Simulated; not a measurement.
# A sheet of Y$_{2}$CO$_{2}$ under strain

A free-standing layer, 5 atoms in a cell of 3.636 × 3.636 Å at 120° (terminated MXene, hcp type), 4.29 Å between its outer nuclei, built from a prototype, its stability not tested in these runs. The program: PBE+D3(BJ), PAW, 420 eV, 9×9×1 mesh. It is strained by x per cent equally along both axes, atoms relaxed; y is the tensile stress along x per length. The small cell can't ripple, as a free sheet would under compression.

| x (%) | y (N/m) |
| --- | --- |
| -4.0 | -11.97 |
| -2.0 | -5.63 |
| 0.0 | 0.00 |
| 2.0 | 4.86 |
| 4.0 | ? |
| 7.0 | 13.77 |

**Question.** Fit y = c1 x + c2 x² to the other rows, give the stiffness, and predict the missing row.

**Answer.** Least squares on the rows shown. y = 2.620 x − 0.09333 x². The stiffness C11 + C12 is 100 c1 = 262 N/m, and the parabola would peak at x = 14 %, far outside the rows, so that is no strength. At x = 4.0 the fit asked for gives 8.99 N/m. The run gave 8.95 N/m, so the fit is 0.04 N/m too high, a small miss on the scale of the series.

Wall times with 5 atoms in the input, where recorded: PBE+D3(BJ) cell relaxation, 16 s; PBE+D3(BJ) relaxation (5 runs), 30 to 34 s each. They ran on one thread (processor not recorded). This isn't a like-for-like benchmark. The program was a development build.
